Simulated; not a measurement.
Method: DFT PBE, scalar-relativistic, plane waves, PAW. All cells share a 420 eV cutoff and Γ-centred k meshes spaced about 0.3 Å⁻¹ or finer (0.25 for metals, 2π included). No spin polarisation.

This relaxed Si₅P₃ cell comes from a structure search over trial cells.

```cif
data_structure
_symmetry_space_group_name_H-M 'P-3m1'
_symmetry_Int_Tables_number 164
_cell_length_a 3.6219
_cell_length_b 3.6219
_cell_length_c 31.7572
_cell_angle_alpha 90.000
_cell_angle_beta 90.000
_cell_angle_gamma 120.000
_cell_volume 360.78
loop_
_atom_site_label
_atom_site_type_symbol
_atom_site_symmetry_multiplicity
_atom_site_Wyckoff_symbol
_atom_site_fract_x
_atom_site_fract_y
_atom_site_fract_z
_atom_site_occupancy
Si1 Si 2 c 0.00000 0.00000 0.96310 1
Si2 Si 2 d 0.66667 0.33333 0.22702 1
Si3 Si 2 d 0.66667 0.33333 0.30102 1
Si4 Si 2 d 0.33333 0.66667 0.40395 1
Si5 Si 2 d 0.33333 0.66667 0.32951 1
P1 P 2 d 0.66667 0.33333 0.93245 1
P2 P 2 c 0.00000 0.00000 0.19614 1
P3 P 2 d 0.66667 0.33333 0.43497 1
```

Question: Is this structure dynamically stable?

Answer: As far as tested, yes. The phonons at Γ show no imaginary mode. After random moves of the atoms it relaxes back. Other q points weren't tested. The optical modes at Γ run from 6 to 535 cm⁻¹ without the long-range field that lifts LO modes in polar insulators. Si on its first site is surrounded by 3 P at 2.31 Å and 1 Si at 2.34 Å; Si on its second site has 3 P at 2.31 Å and 1 Si at 2.35 Å; Si on its third site has 4 Si at 2.28–2.35 Å; around P on its first site lie 3 Si at 2.31 Å; 4 more sites not described.

Weakly bound directions are ill-defined at this level, which has no dispersion term.

Wall-clock times, where recorded: PBE cell relaxation (16 atoms), 6.4 min on one thread; PBE phonon run, 22 min on 3 threads. They ran on Intel Xeon at 2.5 GHz (Skylake/Cascade Lake). Launch command of the longer: `dft run input.yaml --threads 3 --pin off --max-ram 7680MiB --backend cpu --events-out ev --progress --plain --runs-dir out`. Each time covers all that its run computed. The hosts were shared, so the times are rough. The program was a development build.
